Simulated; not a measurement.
# Charge transition levels of Ge started on a Sr site in cubic perovskite SrTiO3

Supercell of 40 atoms (a = 7.783 Å, b = 7.783 Å, c = 7.783 Å, α = 90.00°, β = 90.00°, γ = 90.00°), the single k point (¼, ¼, ¼) without its symmetry partners, the program with PAW and plane waves, without spin–orbit coupling. Each charge state was relaxed with PBEsol; other functionals are single points on PBEsol atoms; where several starts ran, each row takes the lowest. The valence top and gap of the host come from its small cell on a dense mesh, with the band extrema sought between the mesh points, lined up by the mean potential. Energies hold the monopole and alignment terms (assumed dielectric constant 300) and put the Fermi level at the host's valence top.

PBEsol (host gap 1.85 eV):

| charge | energy less that of q = +2 (eV) | moment (μB) | nearest atoms to the placed atom or the middle of the vacant sites (Å) |
| --- | --- | --- | --- |
| +2 | 0.000 | 0 (no spin) | O 1.86, O 1.88, O 1.88, O 1.89, O 1.89, Ti 2.71 |
| +1 | 1.455 | 1.0 | O 1.97, O 2.01, O 2.04, O 2.04, O 2.09, Ti 2.81 |
| 0 | 2.093 | 0 (no spin) | O 2.00, O 2.07, O 2.12, O 2.66, Ti 2.81, O 2.83 |
| −1* | 4.610 | 1.0 | O 2.01, O 2.07, O 2.10, O 2.67, Ti 2.78, O 2.80 |

Q: Where do the PBEsol transition levels lie? A level (q/q′) is [E(q′) − E(q)]/(q − q′).

A: Among the charges computed, from the valence top: (+2/0) at 1.05 eV; (0/−1) at 2.52 eV (with a starred state), above the gap. The state +1 is never the lowest among those computed.

Q: With a host gap of 3.37 eV, estimate where HSE06 puts the levels of the charges +2, 0.

A: Among the charges computed, from the valence top: (+2/0) at 2.03 eV, across charges that are missing here (it is a level only if those are never the lowest).

HSE06 (host gap 3.37 eV):

```tsv
charge	energy less that of q = +2 (eV)	moment (μB)	nearest atoms to the placed atom or the middle of the vacant sites (Å)
+2	0.000	0 (no spin)	O 1.86, O 1.88, O 1.88, O 1.89, O 1.89, Ti 2.71
0	4.063	0 (no spin)	O 2.00, O 2.07, O 2.12, O 2.66, Ti 2.81, O 2.83
```

* the charge sits partly or wholly in a band of the host, so this cell can't place a level with this state, and a match or miss with it says little.

A level within a few tenths of an eV of an edge may be shallow, or near the edge only because that functional's gap is too small. A cell of this size at one k point can't place a shallow carrier.

Semilocal functionals tend to spread a hole or an electron that a hybrid traps, and a hybrid on PBEsol atoms lacks the distortion that traps it.

Each state relaxed from few starts and may have missed a lower structure; the structure can change with the charge, also beyond the atoms listed.

The alignment term reaches 0.37 eV here, and the levels are uncertain by a good part of that.

The ideal cubic host may itself distort around the defect, which enters these energies.

By PBEsol the host's top filled band at this k point lies 0.20 eV below the valence top and its lowest empty band 0.56 eV above the conduction edge. A charge in those bands shifts the levels by as much, and the point-charge term doesn't apply to it.

A level outside the gap means that one of its two charge states isn't stable for a Fermi level in the gap, in this cell.

Germanium on the Sr site behaves as a deep, two-electron centre that switches between Ge(IV) in the +2 state and Ge(II) in the neutral one. The (+2/0) level falls near mid-gap with both functionals, so the neutral centre is not a shallow donor. In PBEsol the +1 state is bypassed, which is negative-U behaviour: the lattice relaxation gained by pairing two electrons outweighs their repulsion.

The geometry suggests why. Ge(IV) has an empty 4s shell and draws oxygen in to 1.86–1.89 Å. In the neutral state three Ge–O distances are 2.00, 2.07 and 2.12 Å and the next is 2.66 Å, the lopsided pattern expected of a 4s² lone pair mixed with Ge 4p through antibonding Ge–O states. The +1 state, probably 4s¹, gains neither the full contraction nor the full lone-pair distortion. Both oxidation states are much too small for the Sr cage, which favours off-centring. Whether Ge prefers this site to the Ti site remains open.

Timing: 16 of the runs behind this took 0.3 s to 6.1 min of wall time each (median 28 s), on 2 to 8 threads of Arm Neoverse V2 (where recorded), plus one NVIDIA GB300 GPU for 4 of the runs. Of these: PBEsol single point (5 runs), 0.3 to 2.8 s each on 7 to 8 threads, plus one NVIDIA GB300 GPU for 2 of the runs; HSE06 single point (7 runs), 3.9 s to 6.1 min each on 2 to 8 threads, plus one NVIDIA GB300 GPU for 2 of the runs; PBEsol relaxation (3 runs, 40 atoms), 46 s to 2.5 min each on 7 threads. Launch command of the longest: `dft run in.yaml --threads 7 --pin off --max-ram 26600MiB --runs-dir r --events-out ev --progress --plain`. The times give a sense of scale, and aren't a controlled comparison. Some machines were shared with other jobs. The program was a development build.
